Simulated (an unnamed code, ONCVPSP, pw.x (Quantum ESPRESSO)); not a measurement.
From atom to crystal: ONCV potential for C

ONCVPSP 4.0.1.1 (patched build) input, shortened (lines: element, Z, core and valence counts, functional; n l f; lmax; l rc ep ncon nbas qcut; lloc lpopt rc5 dvloc0; l nproj debl; icmod fcfact rcfact), PBEsol, scalar-relativistic:

```
  C 6.00    1    2  -116133      upf
    1    0    2.00
    2    0    2.00
    2    1    2.00
    2
    0    1.25    0.00    4    7    6.70
    1    3.05    0.00    4    8    4.60
    2    3.15    0.31    4    8    3.00
    4    5    1.00    1.00
    0    3    1.00
    1    2    1.90
    2    2    3.90
    3    2.75    1.75
```

Crystal test: bcc C in pw.x 7.5, no spin, 18³ k-points, Fermi–Dirac smearing 0.01 Ry, cutoffs 65/260 Ry. The reference is all-electron LAPW (unnamed code) with the same functional, mesh and smearing; V0 and B0 come from Birch–Murnaghan fits to the pressures at five volumes. Errors are pseudo minus all-electron; Δ is the rms difference of the E(V) curves that follow from these fits, minima aligned, over ±6 % about the mean V0. Mesh and smearing are coarse, so the numbers serve the comparison and aren't converged zero-temperature values; the lattice is a test structure that the element need not adopt.

| V (Å³/atom) | P all-electron (GPa) | P pseudo (GPa) |
| --- | --- | --- |
| 5.998 | 17.37 | 25.15 |
| 6.156 | 10.47 | 35.33 |
| 6.314 | 4.37 | 42.43 |
| 6.472 | -1.02 | 47.07 |
| 6.630 | -5.76 | 49.82 |

All-electron: a0 = 2.344 Å (V0 = 6.44 Å³/atom), B0 = 211.3 GPa.

Pseudopotential: mean pressure error (GPa): +34.87. The pressure does not cross zero within the volumes sampled, so no fit is given. The largest radius (3.15 bohr) exceeds half the bond length (1.91 bohr), so the spheres overlap, which is one possible source of error among others. This is a poor potential for the solid. The pseudo pressure rises with volume over the whole range, a mechanical instability.

Task: At the middle volume, how do free energy and pressure move when the wave cutoff is lowered (ecutrho kept at four times it)?

Result:

| cutoff (Ry) | shift of F (meV/atom) | shift of P (GPa) |
| --- | --- | --- |
| 29 | +284.6 | -17.67 |
| 39 | +103.2 | -0.27 |
| 52 | +53.0 | -1.92 |

The run at the middle volume (195 k-points, 5 iterations) took about 6.8 s on one core of a shared host (Intel(R) Xeon(R) Platinum 8259CL CPU @ 2.50GHz, 96 threads, 755 GiB, load 40).
